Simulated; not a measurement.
Computed with an electronic-structure code, DFT PBE, scalar-relativistic, plane waves, PAW. Settings: cutoff 420 eV, Γ-centred meshes spaced at most about 0.3 Å⁻¹, and about 0.25 Å⁻¹ or finer for metals (2π included), Gaussian smearing. No spin polarisation.

Temperature and zero-point effects are left out.

Task: Order these relaxed structures of Mg3Te2O by energy, lowest first, with the energy over the lowest of them.
A.

```xyz
12
Lattice="6.6032 -3.3691 0.0000 6.6032 3.3691 0.0000 0.0000 0.0000 6.1685" Properties=species:S:1:pos:R:3 pbc="T T T"
Mg    8.3601    1.1751    1.5421
Mg    4.8464    1.1751    1.5421
Mg    0.0000    0.0000    0.0000
Mg    8.3601   -1.1751    4.6264
Mg    4.8464   -1.1751    4.6264
Mg    0.0000    0.0000    3.0842
Te    4.5922    1.6519    4.6264
Te    8.6143   -1.6519    1.5421
Te    8.6143    1.6519    4.6264
Te    4.5922   -1.6519    1.5421
O     6.6032    2.0929    1.5421
O     6.6032   -2.0929    4.6264
```

B.

```xyz
6
Lattice="3.8729 0.0000 0.0000 -1.9364 3.3540 0.0000 0.0000 0.0000 9.5029" Properties=species:S:1:pos:R:3 pbc="T T T"
Mg    1.9364    1.1180    5.8633
Mg    0.0000    2.2360    3.6395
Mg    0.0000    0.0000    0.0000
Te    1.9364    1.1180    1.8062
Te    0.0000    2.2360    7.6967
O     0.0000    0.0000    4.7514
```

Result: A (0 meV/atom), B (411 meV/atom). Forms: A Cmcm; B P-3m1. Counting O or Te atoms around Mg (for each partner element, those within 1.25 times its shortest distance or 1.15 times the sum of covalent radii, where it is the nearest in units of that sum or under 1.3; a plus sign parts groups by distance over the sum of covalent radii; a slash parts the counts of unlike sites): A has Mg 5/2+4; B has Mg 3+3/6. Both come from invented guesses.

Spin–orbit coupling, which can matter for Te, is left out. Cells relaxed within their symmetry can be saddle points. Some candidate types were left out of the draw beforehand, so a known form may be missing.
